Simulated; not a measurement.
# LuPd3 (AuCu3 type): equation of state

One table from this session's results is given with a row withheld; the runs are named, their logs left out.

Method: DFT PBE, scalar-relativistic, plane waves, PAW.

2 further runs of the same task are left out: 1 that didn't finish, 1 set aside as unsound or not needed.

### The system as given

The structure is cubic, space group Pm-3m (No. 221). The conventional cell has a = 4.088 Å, b = 4.088 Å, c = 4.088 Å, α = 90.00°, β = 90.00°, γ = 90.00°. Around Lu (site symmetry m-3m) lie 12 Pd at 2.89 Å. Around Pd (site symmetry 4/mmm) lie 4 Lu at 2.89 Å and 8 Pd at 2.89 Å.

As a file:

```
Lu Pd
1.0
     4.08804    0.00000    0.00000
     0.00000    4.08804    0.00000
     0.00000    0.00000    4.08804
Lu Pd
1 3
Cartesian
  0.0000 0.0000 0.0000
  0.0000 2.0440 2.0440
  2.0440 2.0440 0.0000
  2.0440 0.0000 2.0440
```

This cell comes from an earlier session at PBE: 17.080 Å³/atom at 0.00 GPa, on a 8×8×8 mesh.

Volume factors to run: 0.980, 1.020, 0.960, 1.040, 1.070, 1.100, 0.945.

The first run:

input.yaml

```yaml
crystal:
  lattice:
    - [4.0606041184, 0.0, 0.0]
    - [0.0, 4.0606041184, 0.0]
    - [0.0, 0.0, 4.0606041184]
  atoms:
    - { symbol: Lu, position: [0.0, 0.0, 0.0] }
    - { symbol: Pd, position: [0.0, 0.5, 0.5] }
    - { symbol: Pd, position: [0.5, 0.5, 0.0] }
    - { symbol: Pd, position: [0.5, 0.0, 0.5] }
basis:
  ecutwfc: 420
  ecutrho_ratio: 4
kpoints:
  mp_grid: { grid: [8, 8, 8] }
hamiltonian:
  xc: pbe
scf:
  occupations: { method: gaussian, width: 0.05 }
output:
  forces: true
  stress: true
  eigenvalues: true
```

Started as:

```bash
$ dft run input.yaml --threads 2 --pin off --max-ram 2662MiB --backend cpu --events-out ev --progress --plain --runs-dir out
```

Among the steps run: Scaling the volume by 0.980; At 1.020 of the relaxed volume; At 0.960 of the relaxed volume; Scaling the volume by 1.040; Volume × 1.070; At 1.100 of the relaxed volume; Scaling the volume by 0.945.

One table of the session follows, with a row left open; its other results are not shown here.

It belongs to the step «The fit». 

```
volume (Å³/atom)  energy (meV/atom)  pressure (GPa)
          16.141              24.28            8.78
          16.397              12.44            6.09
          16.738               2.98            2.86
          17.080               0.00            0.00
          17.422               2.77           -2.53
          17.763              10.61           -4.76
          18.276                  ?               ?
          18.788              58.92          -10.04
```

Q: Estimate the row for volume (Å³/atom) = 18.276 from the others.

Worked estimate for «energy (meV/atom)». A straight line through the neighbours (17.763, 10.61) and (18.788, 58.92) gives 10.61 + (58.92 − 10.61) × (18.276 − 17.763) / (18.788 − 17.763) = 34.79; a parabola fitted to 3 rows on both sides gives 30.15.

As computed: energy (meV/atom): 30.57; pressure (GPa): -7.64. In «energy (meV/atom)» the line misses by +4.22 and the parabola by -0.42.

Time and hardware: 8 of the runs behind this (PBE single point; inputs of 4 atoms) took 3.7 to 26 s of wall time each (median 4.5 s), on 2 threads of Arm Neoverse V2. The hosts were shared with other jobs. The program was a development build.
